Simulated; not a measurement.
input.yaml

```yaml
crystal:
  lattice:
    - [3.7622888978, 0.0, 0.0]
    - [-1.8811444489, 3.2582377619, 0.0]
    - [0.0, 0.0, 12.1993593427]
  atoms:
    - { symbol: Na, position: [0.0, 1.0, 0.0] }
    - { symbol: Na, position: [0.0, 1.0, 0.5] }
    - { symbol: Na, position: [0.3333333333, 0.6666666667, 0.25] }
    - { symbol: Na, position: [0.6666666667, 0.3333333333, 0.75] }
hamiltonian:
  xc: blyp
  pseudopotentials:
    kind: paw
    paw:
      Na: "pseudopotentials/Na.paw"
basis:
  ecutwfc: 420
  fft_grid_basis: typed
kpoints:
  mp_grid: { grid: [13, 13, 4], shift: [0, 0, 0] }
magnetization:
  spin_polarized: false
scf:
  occupations: { method: fermi_dirac, width: 0.1 }
output:
  write_density: true
  write_potential: true
  elf: true
  volumetric_format: npy
```

Terminal output

```
Engine: dft, aarch64-unknown-linux-gnu
Pseudopotentials: kind: paw
Pseudopotential: Na, paw, valence charge 9, recommended cutoff 420 eV (normal) 
Functional definition: BLYP
  parameter beta = 0.0042
  parameter a = 0.04918
  parameter b = 0.132
  parameter c = 0.2533
  parameter d = 0.349
  exchange = b88_x(beta = beta)
  correlation = lyp_c(a = a, b = b, c = c, d = d)
Crystal: 4 atoms, lattice volume = 149.545 Å³
Basis set: ecut = 420 eV, 2957 PW (Γ), exchange–correlation on 54×54×180 points (8 copies of the dense FFT grid, shifted against one another)
Bands: 22, of which v1, the nominal top of the filled ones, is band 18 counted from 1 (17 counted from 0)
Symmetry: 24 space group operations
Space group: P63/mmc (ITA 194), of the structure as read, at distance tolerance 5.3e-5 Å
k-points: 63 of 676
Non-local potential: Na, projectors of the file, l = 0: 3, l = 1: 2, l = 2: 1
PAW form: soft (Blöchl's): semilocal exchange-correlation on the pseudo side does not see the compensation charge
PAW frozen core: Na, regenerated for the run's functional, and the local potential with it (the file was generated under x = pbe(κ = 0.804, μ = 0.2195149727645171), c = pbe(β = 0.06672455060314922))
PAW one-centre angular grid: Na, 110 points (default); XC on 96 Gauss nodes
Initial density: superposition of atomic densities (neutral atoms: chi_scale 0, normalization atom), corrected by the library's trained network
Initial wavefunctions: pseudopotential atomic-orbital guess
Functional: x = b88, c = lyp
SCF iter   1: F=—  HF=-5957.470101 eV  |F-HF|=—  |Δ(HF+E_count)|=         —  Δρ=1.04e-3  dr2=1.86e-3  ethr=1.77e-3  ⟨swp⟩=4.6  Hψ=5507  notcnv=0
SCF iter   2: F=—  HF=-5957.469868 eV  |F-HF|=—  |Δ(HF+E_count)|=   2.33e-4  Δρ=8.31e-4  dr2=1.17e-3  ethr=5.17e-6  ⟨swp⟩=2.0  Hψ=3045  notcnv=0
SCF iter   3: F=—  HF=-5957.471294 eV  |F-HF|=—  |Δ(HF+E_count)|=   1.43e-3  Δρ=4.55e-4  dr2=3.74e-4  ethr=3.24e-6  ⟨swp⟩=2.6  Hψ=2604  notcnv=0
SCF iter   4: F=—  HF=-5957.471635 eV  |F-HF|=—  |Δ(HF+E_count)|=   3.41e-4  Δρ=3.00e-4  dr2=1.03e-4  ethr=1.04e-6  ⟨swp⟩=3.0  Hψ=2344  notcnv=0
SCF iter   5: F=—  HF=-5957.471727 eV  |F-HF|=—  |Δ(HF+E_count)|=   9.22e-5  Δρ=1.78e-4  dr2=2.04e-5  ethr=2.86e-7  ⟨swp⟩=2.0  Hψ=2591  notcnv=0
SCF iter   6: F=—  HF=-5957.471714 eV  |F-HF|=—  |Δ(HF+E_count)|=   1.33e-5  Δρ=4.98e-5  dr2=2.29e-6  ethr=5.65e-8  ⟨swp⟩=2.0  Hψ=2538  notcnv=0
SCF iter   7: F=-5957.471715 eV  HF=-5957.471715 eV  |F-HF|=1.49e-8  |Δ(HF+E_count)|=   1.23e-6  Δρ=8.71e-6  dr2=6.24e-8  ethr=2.78e-10  ⟨swp⟩=1.8  Hψ=4880  notcnv=0
SCF 1 converged in 7 iterations: F = -5957.471715 eV  dr2 = 6.24e-8
SCF converged after 7 iterations
Free energy (F): -5957.471715 eV
Harris-Foulkes:  -5957.471715 eV  (|F-HF|=1.49e-8)
Internal energy: -5957.402996 eV  (E = F + TS)
E sigma→0 (E₀):  -5957.437356 eV
Entropy (-TS):   -0.068719 eV (-17.180 meV/atom)
Fermi energy:    2.127350 eV
--- Per-component energies (eV) ---
  E_band       = -962.750830
  E_kinetic    = 479.906129
  E_local      = -5774.358261  (includes V_loc(G=0)·N_el)
  E_nonlocal   = 453.304390
  E_hartree    = 2116.406444
  E_xc         = -150.950149
  E_vxc        = -194.278825  (∫ρ·V_xc dr)
  E_paw        = -1066.806565  (= ΣΔE_a)
  E_vpaw       = -160.127812  (= ΣTr[D̂ρ^β])
  E_aug_tail   = -0.000084  (compensation charges beyond the density's cutoff)
  E_ewald      = -2014.914914
  E_core_change = 0.010013  (= ΣΔE_core)
  E_smearing   = -0.068719  (= −TS)
  E_closure    = 0.000000  (closes the sum)
  Σ components = -5957.471715   (vs F -5957.471715, Δ=0.00e0)
--- Band table (eV; the first three rows and the last of 63) ---
  k-point 0: bands = ["-51.1217", "-51.1210", "-51.1204", "-51.1198", "-23.2348", "-23.2184", "-23.2174", "-23.2060", "-23.2060", "-23.2037", "-23.2037", "-23.2033", "-23.2033", "-23.2011", "-23.2011", "-23.2009", "-1.1505", "-0.1147", "-0.1142", "2.7724", "3.0262", "7.6783"]
  k-point 1: bands = ["-51.1216", "-51.1212", "-51.1202", "-51.1198", "-23.2335", "-23.2244", "-23.2114", "-23.2058", "-23.2058", "-23.2045", "-23.2045", "-23.2025", "-23.2025", "-23.2022", "-23.2012", "-23.2012", "-1.0851", "-0.5653", "0.4601", "1.9639", "3.9453", "6.3336"]
  k-point 2: bands = ["-51.1214", "-51.1214", "-51.1200", "-51.1200", "-23.2298", "-23.2298", "-23.2059", "-23.2059", "-23.2052", "-23.2052", "-23.2052", "-23.2052", "-23.2018", "-23.2018", "-23.2018", "-23.2018", "-0.8896", "-0.8896", "1.1547", "1.1547", "5.0863", "5.0863"]
  k-point 62: bands = ["-51.1198", "-51.1198", "-51.1191", "-51.1191", "-23.2269", "-23.2269", "-23.2255", "-23.2255", "-23.2203", "-23.2203", "-23.2185", "-23.2185", "-23.2105", "-23.2105", "-23.2088", "-23.2088", "3.1045", "3.1045", "4.0793", "4.0793", "4.1560", "4.1560"]
```

Run time: the run behind this (4 atoms in its input) took 7.4 s of wall time on 2 threads (processor not recorded). The program was a development build.
